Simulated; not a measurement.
All numbers below come from DFT PBE, scalar-relativistic, plane waves, PAW. All cells share a 420 eV cutoff and Γ-centred k meshes spaced about 0.3 Å⁻¹ or finer (0.25 for metals, 2π included). Collinear spin where magnetic atoms keep a moment.

All energies are static (0 K, no zero-point motion).

Two forms of MnI₄ were relaxed alike.

A. (ferromagnetic moments up to 3.5 μB)

```xyz
5
Lattice="4.5081 -5.9110 0.0000 4.5081 5.9110 0.0000 0.0000 0.0000 3.7512" Properties=species:S:1:pos:R:3 pbc="T T T"
Mn    4.5081    0.0000    1.8756
I     7.2384    0.0000    1.8756
I     4.5081   -1.9733    0.0000
I     4.5081    1.9733    0.0000
I     1.7779    0.0000    1.8756
```

B. (ferromagnetic moments up to 4.0 μB)

```xyz
5
Lattice="5.3399 -6.0466 0.0000 5.3399 6.0466 0.0000 0.0000 0.0000 3.3514" Properties=species:S:1:pos:R:3 pbc="T T T"
Mn    0.0000    0.0000    0.0000
I     2.9960    0.0000    0.0000
I     5.3399    3.9011    1.6757
I     5.3399   -3.9011    1.6757
I     7.6837    0.0000    0.0000
```

Task: Which would you expect to be lower, and how large is the difference?

Result: A is lower, by 19 meV/atom. A has space group Cmmm (No. 65), 40.0 Å³/atom and no gap on its mesh; B has space group Cmmm (No. 65), 43.3 Å³/atom and no gap. Counting I atoms around Mn (those within 1.25 times the shortest such distance or 1.15 times the sum of covalent radii, 1.27 where that leaves under three; a plus sign parts nearer from farther groups), A has Mn 6 and B has Mn 4+2. In A, around Mn lie 6 I at 2.72–2.73 Å; I on a site of symmetry 2mm is surrounded by 1 Mn at 2.73 Å; around I on a site of symmetry m2m lie 2 Mn at 2.72 Å. In B, Mn is surrounded by 4 I at 2.72 Å, 2 I at 3.00 Å and 2 Mn at 3.35 Å; around I on a site of symmetry 2mm lie 1 Mn at 3.00 Å and 2 I at 3.35 Å; I on a site of symmetry m2m is surrounded by 2 Mn at 2.72 Å. Both come from trial cells of a structure search.

For metals, differences of a few meV/atom aren't resolved. No dispersion correction is applied, so the spacing and binding between layers, chains or molecules are poorly described (Cmmm at 40.0 Å³/atom, Cmmm at 43.3 Å³/atom), and this can change margins and order among such cells. These runs have no spin–orbit coupling, which can matter for I. No Hubbard U is applied to the 3d shell of Mn. Another magnetic order may lie lower. Cells relaxed within their symmetry can be saddle points.

Wall times, where recorded: PBE phonon run, 9 min on 3 threads; PBE cell relaxation (2 runs, 5 atoms), 1.8 to 22 min each on one thread. They ran on Intel Xeon Platinum 8488C (Sapphire Rapids). Launch command of the longest: `dft run input.yaml --threads 1 --pin off --max-ram 2560MiB --backend cpu --events-out ev --progress --plain --runs-dir out`. The times give a sense of scale, and aren't a controlled comparison. The hosts were shared, so the times are rough. The program was a development build.
